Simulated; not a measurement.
**Zr4VSe: from a guess to a relaxed structure**

These are results of an electronic-structure code, DFT PBE, scalar-relativistic, plane waves, PAW, not measurements. Cutoff 420 eV, Gaussian smearing, Γ-centred meshes. Cell and atoms relax first on a coarse mesh, the cell is then made exact in the group found at 0.06 to 0.08 Å, and last on a converged mesh; the steps can't lower the symmetry of their start. Collinear spin, starting moments V 2.0 (×2) μB; the moments died out early, so the last step has no spin.

This trial cell of Zr4VSe was written down by chemical analogy (P4/mcc, No. 124). Its size is a guess.

```cif
data_structure
_symmetry_space_group_name_H-M 'P4/mcc'
_symmetry_Int_Tables_number 124
_cell_length_a 6.3500
_cell_length_b 6.3500
_cell_length_c 5.1800
_cell_angle_alpha 90.000
_cell_angle_beta 90.000
_cell_angle_gamma 90.000
_cell_volume 208.87
loop_
_atom_site_label
_atom_site_type_symbol
_atom_site_symmetry_multiplicity
_atom_site_Wyckoff_symbol
_atom_site_fract_x
_atom_site_fract_y
_atom_site_fract_z
_atom_site_occupancy
Zr1 Zr 8 m 0.15800 0.65800 0.00000 1
V1 V 2 a 0.00000 0.00000 0.75000 1
Se1 Se 2 c 0.50000 0.50000 0.75000 1
```

The zero of energy is the elements' standard structures at the same level; no fitted shifts are applied.

**Question.** Which structure results?

**Answer.** The symmetry stays P4/mcc (No. 124). The volume per atom grows by 19.0 %, from 17.4 to 20.7 Å³. The shortest distance goes from 2.59 Å (Se–Se and V–V) to 2.79 Å (Zr–V). The ratio c/a of the conventional cell changes by a factor of 1.15. Conventional cell: a = 6.417 Å, c = 6.035 Å. Zr has 2 V at 2.79 Å, 2 Se at 2.86 Å, 1 Zr at 3.03 Å, 6 Zr at 3.32–3.44 Å and 4 Zr at 3.66–3.74 Å; around V lie 8 Zr at 2.79 Å and 2 V at 3.02 Å; around Se lie 8 Zr at 2.86 Å and 2 Se at 3.02 Å.

```cif
data_structure
_symmetry_space_group_name_H-M 'P4/mcc'
_symmetry_Int_Tables_number 124
_cell_length_a 6.4168
_cell_length_b 6.4168
_cell_length_c 6.0351
_cell_angle_alpha 90.000
_cell_angle_beta 90.000
_cell_angle_gamma 90.000
_cell_volume 248.50
loop_
_atom_site_label
_atom_site_type_symbol
_atom_site_symmetry_multiplicity
_atom_site_Wyckoff_symbol
_atom_site_fract_x
_atom_site_fract_y
_atom_site_fract_z
_atom_site_occupancy
Zr1 Zr 8 m 0.16182 0.67186 0.00000 1
V1 V 2 a 0.00000 0.00000 0.75000 1
Se1 Se 2 c 0.50000 0.50000 0.75000 1
```

**Question.** Give its energy and gap.

**Answer.** The energy over the elements is −0.35 eV/atom and the gap on the 6×6×6 mesh of the 12-atom cell is 0 eV (a metal).

It lies below the elements, which doesn't yet make it stable against other compounds or structures.

The last run used Gaussian smearing of 0.10 eV. No Hubbard U is applied to the 3d shell of V. The reference form of Se is held partly by dispersion forces, which this level lacks. Trial moments died out on the coarse mesh, so the last step has no spin; another magnetic start might hold. A later test with randomly moved atoms came back to the same energy, though modes that don't fit the test's cell weren't probed.

Of two of the runs behind this (PBE cell relaxation; inputs of 12 atoms), the shorter took 2.1 min of wall time and the longer 2.7 min, on one thread of Intel Xeon 6975P-C (Granite Rapids). Launch command: `dft run input.yaml --threads 1 --pin off --max-ram 2560MiB --backend cpu --events-out ev --progress --plain --runs-dir out`. The hosts were shared, and the program was a development build.
